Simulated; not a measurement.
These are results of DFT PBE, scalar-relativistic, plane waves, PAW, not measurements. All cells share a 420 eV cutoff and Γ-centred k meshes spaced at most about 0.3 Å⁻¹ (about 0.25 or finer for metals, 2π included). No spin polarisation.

All energies are static (0 K, no zero-point motion).

Question: Which of these relaxed structures of Al₂GaP₃ is the lowest in energy?
A.

```
Al Ga P
1.0
     2.41313    1.39322    5.19535
    -2.41313    1.39322    5.19535
     0.00000   -2.78644    5.19535
Al Ga P
2 1 3
Cartesian
  0.0000 0.0000 1.6676
  0.0000 0.0000 13.9185
  0.0000 0.0000 7.7930
  0.0000 1.3932 5.1954
  1.2066 -0.6966 5.1954
  -1.2066 -0.6966 5.1954
```

B.

```
Al Ga P
1.0
    -1.94794    1.94794    8.25606
     1.94794   -1.94794    8.25606
     1.94794    1.94794   -8.25606
Al Ga P
2 1 3
Cartesian
  0.0000 0.0000 5.5040
  0.0000 0.0000 11.0081
  0.0000 0.0000 0.0000
  0.0000 1.9479 6.8741
  0.0000 1.9479 1.3820
  1.9479 0.0000 4.1280
```

Answer: B. The other, A, lies 0.92 eV/atom higher. Forms: B I-4m2; A R-3m. Counting P atoms around Al and Ga (those within 1.25 times the shortest such distance or 1.15 times the sum of covalent radii, 1.27 where that leaves under three; the shortest distance is added where it exceeds 1.18 times the sum of covalent radii): B has Al 4, Ga 4; A has Al 6 from 2.9 Å, Ga 6 from 2.9 Å. A holds P–P nets (shortest 2.41 Å); in B the shortest P–P distance is 3.89 Å. Both come from invented guesses. Shaken at random and relaxed again, B came back.

Cells without such a test can be saddle points. Some candidate types were left out of the draw beforehand, so a known form may be missing.
